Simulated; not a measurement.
**Two states of CaCoO3**

```xyz
10
Lattice="3.7655 0.0000 0.0000 0.0000 3.7655 0.0000 0.0000 0.0000 7.5310" Properties=species:S:1:pos:R:3 pbc="T T T"
Co    0.0000    0.0000    0.0000
Co    0.0000    0.0000    3.7655
O     1.8827    0.0000    0.0000
O     1.8827    0.0000    3.7655
O     0.0000    1.8827    0.0000
O     0.0000    1.8827    3.7655
O     0.0000    0.0000    1.8827
O     0.0000    0.0000    5.6482
Ca    1.8827    1.8827    1.8827
Ca    1.8827    1.8827    5.6482
```

Level: PBE; 420 eV; 6×6×3 Γ-centred mesh; fermi-dirac occupations (width 0.0723 eV); the program, fixed geometry.

State A: Co1 up, Co2 down (collinear spin). State B: Co1 up, Co2 up (collinear spin).

Problem. Compare the two self-consistent states.

Solution. State B is lower by 16.7 meV an atom at zero smearing.

```
state  free energy (meV/atom)  largest moment in a small sphere (μB)  net moment (μB/cell)  gap on mesh (eV)  pressure (GPa)  largest force (eV/Å)
    A                    16.4                                   1.50                  0.00             metal            -1.7                  0.00
    B                     0.0                                   1.57                  4.33             metal            -2.0                  0.00
```

Origin: a known structure type with other elements, at an estimated volume, so it need not be a known compound. Caveats: semilocal functionals often miss the gap of such magnets.

Of two timed runs behind this (inputs of 10 atoms), the shorter took 45 s of wall time and the longer 54 s, on 2 threads (processor not recorded). The program was a development build.
